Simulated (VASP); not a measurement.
ZnAs:

```
Zn As
1.0
     3.57529    0.00000    0.00000
     0.00000    3.57529    0.00000
     0.00000    0.00000    3.57529
Zn As
1 1
Direct
  0.00000 0.00000 0.00000
  0.50000 0.50000 0.50000
```

The cell was built by a generator and needn't be a form met in nature.

```yaml
Program: VASP 6.6.1
Task: relaxation of cell and atoms
Functional: PBE
Potentials_or_basis: VASP PAW PBE potentials, release 64 (Zn, As)
Cutoff: 600 eV
k_mesh: 8 × 8 × 8
Occupations: gaussian, width 0.05 eV
Spin: no spin polarisation
```

At the start: pressure -10.1 GPa; volume 22.85 Å³/atom.

Q: Where does the relaxation end?

A: Over 6 steps the energy falls by 203.0 meV/atom and the volume is 17.87 Å³/atom (-21.8 %); space group Pm-3m (No. 221, to 0.05 Å).

The path:
```
step  energy change (eV)  largest force (eV/Å)  pressure (GPa)  volume (Å³)
   1              0.0000                0.0000          -10.13        45.70
   2             -0.3982                0.0000           -2.20        36.80
   3             -0.4060                0.0000           -0.45        35.71
   4             -0.4057                0.0000            0.35        35.44
   5             -0.4060                0.0000            0.13        35.65
   6             -0.4060                0.0000           -0.09        35.73
```

Final structure:
```cif
data_structure
_symmetry_space_group_name_H-M 'P 1'
_symmetry_Int_Tables_number 1
_cell_length_a 3.2937
_cell_length_b 3.2937
_cell_length_c 3.2937
_cell_angle_alpha 90.000
_cell_angle_beta 90.000
_cell_angle_gamma 90.000
_cell_volume 35.73
loop_
_atom_site_label
_atom_site_type_symbol
_atom_site_fract_x
_atom_site_fract_y
_atom_site_fract_z
_atom_site_occupancy
Zn1 Zn 0.00000 0.00000 0.00000 1
As1 As 0.50000 0.50000 0.50000 1
```

Caveat: the volume moved by over 15 % at a fixed basis, so the end points are rough.

The PBE cell relaxation behind this (2 atoms in its input) took 58 s of wall time on one MPI rank of Intel Xeon Platinum 8488C (Sapphire Rapids). Command: `mpirun -np 1 vasp_std > vasp.out`. The host was shared with other jobs, which can slow a run.
